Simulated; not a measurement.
Crystal: CuO.

```xyz
4
Lattice="3.4221 0.0000 0.0000 0.0000 3.4221 0.0000 0.0000 0.0000 4.2605" Properties=species:S:1:pos:R:3 pbc="T T T"
Cu    0.0000    1.7110    0.0000
Cu    1.7110    0.0000    2.1302
O     0.0000    0.0000    1.0651
O     0.0000    0.0000    3.1953
```

Measurements of this composition are mostly on another form, of space group No. 15.

```yaml
Program: an electronic-structure code
Task: single point
Functional: PBE
Potentials_or_basis: built-in PAW
Cutoff: "420 eV (not typed: the program's choice for these potentials)"
k_mesh: 8 × 8 × 6
Occupations: fermi-dirac, width 0.05 eV
Spin: no spin polarisation
```

On this cell: pressure -2.8 GPa; largest force under 0.003 eV/Å; band gap on the k mesh none (metal or under the smearing width).

The same run follows on a disturbed copy (atoms moved at random, drawn with an rms of 0.05 Å):

```
Cu O
1.0
     3.42205    0.00000    0.00000
     0.00000    3.42205    0.00000
     0.00000    0.00000    4.26046
Cu O
2 2
Direct
  0.00418 0.49336 0.98239
  0.50524 0.99072 0.50765
  0.99230 0.99619 0.25335
  0.99293 0.99792 0.74435
```

Problem. What changes?

Solution. The energy (extrapolated to zero smearing) moves by +14.2 meV/atom; pressure -2.3 GPa; largest force 0.720 eV/Å; band gap on the k mesh none (metal or under the smearing width).

Forces on the atoms (eV/Å):
```
Cu  -0.179  0.133  0.608
Cu  -0.493  0.092 -0.443
O    0.307 -0.099 -0.644
O    0.365 -0.126  0.479
```

Stress tensor (GPa, compression positive):
```
-13.95   0.04   0.25
  0.04 -14.51   0.15
  0.25   0.15  21.48
```

Caveats: the run has no spin polarisation; semilocal functionals often make such compounds metallic where correlation or magnetic order opens a gap, which also shifts bond lengths.

Run times: of two timed runs behind this (PBE single point; inputs of 4 atoms), the shorter needed 0.91 s of wall time and the longer 5.9 s, on 2 threads of AMD EPYC 9R45 (Zen 5). Launch command: `dft run input.yaml --threads 2 --pin off --max-ram 5120MiB --backend cpu --events-out ev --progress --plain --runs-dir out`. The hosts were shared, so the times are rough. The program was a development build.
